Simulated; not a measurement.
The system is AlP.

```
Al P
1.0
     3.55923    0.00000    0.00000
     0.00000    3.55923    0.00000
     0.00000    0.00000    3.55923
Al P
1 1
Direct
  0.50000 0.50000 0.50000
  0.00000 0.00000 0.00000
```

The cell was built by a generator and needn't be a form met in nature.

* Program: an electronic-structure code
* Task: relaxation of cell and atoms
* Functional: RPBE
* Dispersion: D4
* Potentials or basis: built-in PAW
* Cutoff: 420 eV (not typed: the program's choice for these potentials)
* k mesh: 8 × 8 × 8
* Occupations: fermi-dirac, width 0.05 eV
* Spin: no spin polarisation

At the start: volume 22.54 Å³/atom.

Problem. Where does the relaxation end?

Solution. It ends after 7 steps and the volume is 14.11 Å³/atom (-37.4 %); space group Pm-3m (No. 221, to 0.05 Å).

The path:
```tsv
step	energy change (eV)	largest force (eV/Å)	volume (Å³)
1	0.0000	0.0000	45.09
2	-0.6873	0.0000	38.81
3	-1.2356	0.0000	33.14
4	-1.4564	0.0000	28.06
5	-1.4567	0.0000	28.24
6	-1.4567	0.0000	28.22
7	-1.4558	0.0000	28.22
```

Final structure:
```yaml
crystal:
  lattice:
    - [3.04445, 0.00000, 0.00000]
    - [0.00000, 3.04445, 0.00000]
    - [0.00000, 0.00000, 3.04445]
  atoms:
    - { symbol: Al, position: [0.50000, 0.50000, 0.50000] }
    - { symbol: P, position: [0.00000, 0.00000, 0.00000] }
```

Caveat: the volume moved by over 15 %; the plane-wave basis is chosen anew once the cell has moved, so the energies of steps on either side of that aren't comparable; pairwise dispersion overbinds metals, which lowers pressure and volume; the PAW data sets come from PBE, with cores solved anew for the run's functional, which leaves a small shift of forces and pressure.

The RPBE+D4 cell relaxation behind this (2 atoms in its input) took 8.6 s on 2 threads of Intel Xeon at 2.7 GHz, with a peak memory of 0.33 GiB. The command was `dft run input.yaml --threads 2 --pin off --max-ram 5632MiB --backend cpu --events-out ev --progress --plain --runs-dir out`. The host was shared, and the program was a development build.
